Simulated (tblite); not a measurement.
## PdS2: one setting at a time in tblite

Simulated with tblite 0.8.0. This is a test of settings. The cell was built from a prototype and was relaxed with r2SCAN in plane waves (unnamed code). It may be hypothetical. It is a single sheet, repeated along a and b, with vacuum along c. All runs are without spin polarisation.

The sheet's in-plane cell has a = 3.513 Å, b = 3.513 Å (γ = 120.0°), and its outermost atoms lie 2.51 Å apart along the normal. Around Pd lie 6 S at 2.39 Å; around S lie 3 Pd at 2.39 Å.

The base run uses GFN2-xTB on a cluster of 27 atoms.

```python
import json
from ase import Atoms
from ase.build import make_supercell
from ase.units import Bohr, GPa, Hartree
from tblite.interface import Calculator

atoms = Atoms(['Pd', 'S', 'S'],
              cell=[[3.51329806, 0.0, 0.0], [-1.75664903, 3.04260537, 0.0], [0.0, 0.0, 29.74126744]],
              scaled_positions=[[0.0, 0.0, 0.302609834], [0.333333333, 0.666666667, 0.344816828], [0.666666667, 0.333333333, 0.26040284]],
              pbc=True)
cluster = make_supercell(atoms, [[3, 0, 0], [0, 3, 0], [0, 0, 1]])
calc = Calculator('GFN2-xTB', cluster.numbers, cluster.positions / Bohr, lattice=cluster.cell[:] / Bohr, periodic=cluster.pbc)
calc.set('temperature', 0.02 / Hartree)
calc.set('max-iter', 150)
res = calc.singlepoint()
levels = res.get('orbital-energies') * Hartree
nv = round(res.get('orbital-occupations').sum() / 2)
cells = len(cluster) // len(atoms)
out = {'energy_per_cell': res.get('energy') * Hartree / cells, 'homo': levels[nv - 1], 'lumo': levels[nv],
       'stress': (-res.get('virial') * Hartree / cluster.get_volume() / GPa).tolist(), 'charges': res.get('charges')[:len(atoms)].tolist(), 'electrons': 2 * nv / cells}
json.dump(out, open('results.json', 'w'))
for key, value in out.items():
    print(key, value)
```

Command: `python run.py`. It took 1.2 s on 1 thread of Arm Neoverse V1, with other jobs on the host, peak memory 0.097 GiB.

It converged with a gap of 1.24 eV. xTB was fitted to molecules, so gaps, charges and pressures of solids can be far off.

Each further run moved one setting: temperature (electronic temperature in eV); accuracy (scale of the thresholds); mixer-damping (damping of the charge mixer); cluster (size of the cluster in conventional cells). Changes are from the base run, which isn't itself converged in every setting; energies of another Hamiltonian, functional, basis or charge aren't compared, and those at a high electronic temperature are mostly its entropy term.

```csv
setting,how it ended,gap change (eV),energy change (meV/atom),pressure change (GPa),time (s)
temperature = 0.3,converged,0.01,-53.2,–,1.2
accuracy = 10.0,converged,0.00,0.0,–,1.1
mixer-damping = 0.7,converged,0.00,0.0,–,1.2
temperature = 2.0 (poor on purpose),converged,-0.13,-4528.5,–,1.2
cluster = 1x1x1 (poor on purpose),converged,0.26,2679.5,–,0.71
cluster = 4x4x1,converged,-0.12,-6.3,–,2
```

accuracy = 10.0 changes nothing that matters here. mixer-damping = 0.7 changes nothing that matters here.

Spin-orbit coupling is left out.
